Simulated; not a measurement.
All numbers below come from DFT PBE, scalar-relativistic, plane waves, PAW. Settings: cutoff 420 eV, Γ-centred meshes spaced at most about 0.3 Å⁻¹, and about 0.25 Å⁻¹ or finer for metals (2π included), Gaussian smearing. No spin polarisation.

Each guess is relaxed in cell and atoms at zero pressure, on a coarse mesh first where it starts far from rest and then on a converged one. The steps can't lower the symmetry of the start, but it can rise. Energies are static (0 K, no zero-point motion).

Two unrelaxed guesses for MgZn₂Te₃:

A.

```xyz
6
Lattice="4.1353 0.0000 0.0000 -2.0677 3.5813 0.0000 0.0000 0.0000 10.1295" Properties=species:S:1:pos:R:3 pbc="T T T"
Mg    0.0000    0.0000    0.0000
Zn    0.0000    2.3876    3.3765
Zn    2.0677    1.1938    6.7530
Te    0.0000    0.0000    5.0647
Te    0.0000    2.3876    8.4412
Te    2.0677    1.1938    1.6883
```

B.

```xyz
6
Lattice="4.1353 0.0000 0.0000 -2.0677 3.5813 0.0000 0.0000 0.0000 10.1295" Properties=species:S:1:pos:R:3 pbc="T T T"
Mg    0.0000    2.3876    3.3765
Zn    0.0000    0.0000    0.0000
Zn    2.0677    1.1938    6.7530
Te    0.0000    0.0000    2.5324
Te    2.0677    1.1938    9.2854
Te    0.0000    2.3876    5.9088
```

Problem. Do they relax into the same structure? If not, which is lower?

Solution. No. B ends lower, by 232 meV/atom. A: P-3m1 at 25.0 Å³/atom → P-3m1 at 25.0 Å³/atom; B: P3m1 at 25.0 Å³/atom → P3m1 at 31.1 Å³/atom. Counting Te atoms around Mg and Zn (those within 1.25 times the shortest such distance or 1.15 times the sum of covalent radii, 1.27 where that leaves under three), the end of A has Mg 6, Zn 6 and the end of B has Mg 4, Zn 4. End of A. Conventional cell: a = 4.121 Å, c = 10.195 Å. Around Mg lie 6 Te at 2.97 Å; Zn has 6 Te at 2.89–2.91 Å; around Te on a site of symmetry -3m lie 6 Zn at 2.91 Å; 1 more site not described. End of B. Conventional cell: a = 4.440 Å, c = 10.941 Å. Mg is surrounded by 4 Te at 2.77–2.82 Å; around Zn on its first site lie 4 Te at 2.68–2.70 Å; Te on its first site has 1 Zn at 2.68 Å and 3 Mg at 2.77 Å; 3 more sites not described.

Cells without such a test can be saddle points. Shaken at random and relaxed again, the end of B came back. Spin–orbit coupling, which can matter for Te, is left out.
